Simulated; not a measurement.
The elements of this relaxed trial crystal are hidden behind letters.

```
lattice vectors (Å)
   0.0000    4.2047    8.8420
   4.0426    0.0000    8.8420
   4.0426    4.2047    0.0000
fractional positions
X 0.8950 0.3861 0.6139
X 0.3861 0.8950 0.1050
X 0.6139 0.1050 0.8950
X 0.1050 0.6139 0.3861
Z 0.5000 0.5000 0.5000
Q 0.0000 0.5000 0.0000
Q 0.5000 0.0000 0.5000
```

Level of theory: DFT PBE, scalar-relativistic, plane waves, PAW. The final run on the 7-atom cell used 420 eV, a Γ-centred 6×6×6 mesh, 0.02 eV smearing and no spin polarisation.

```
Space group                              : Fmmm (No. 69)
Conventional cell                        : a = 8.085 Å, b = 8.409 Å, c = 17.684 Å
Volume per atom                          : 42.94 Å³
Density                                  : 2.45 g/cm³
Energy over the elements                 : −1.278 eV/atom
Gap on the 6×6×6 mesh of the 7-atom cell : 1.17 eV
```

Energies are uncorrected and count from the elements' standard states at the same level.

Question: X is an s-block element of period 4, Z is a p-block element of period 5 and Q is a p-block element of period 4. Which elements are they?

Answer: X = K, Z = Te, Q = Br, so the formula is K4TeBr2. Density times volume gives a mean mass of 2.45 × 42.94/1.6605 = 63.4 u per atom, and this set has 63.4 u. Around K lie 1 Te at 3.28 Å, 4 Br at 3.48–3.52 Å and 5 K at 3.87–4.28 Å; Te has 4 K at 3.28 Å; around Br lie 8 K at 3.48–3.52 Å and 4 Br at 4.04–4.20 Å. Other sets within the hints have nearly the same mass, so mass alone doesn't settle it; this one was computed.

These runs have no spin–orbit coupling, which can matter for Te. Kohn–Sham gaps at this level usually fall short of measured ones. The missing spin–orbit coupling can work the other way here. A structure relaxed within its symmetry needn't be a true minimum. Another cell of the same search, in Cmmm, lies 109 meV/atom lower, so this cell isn't the stable form at this level.

Timing: 3 of the runs behind this (PBE cell relaxation; inputs of 7 atoms) took 34 s to 2.4 min of wall time each, on one thread of Intel Xeon Platinum 8488C (Sapphire Rapids). Launch command: `dft run input.yaml --threads 1 --pin off --max-ram 2560MiB --backend cpu --events-out ev --progress --plain --runs-dir out`. The hosts were shared with other jobs. The program was a development build.
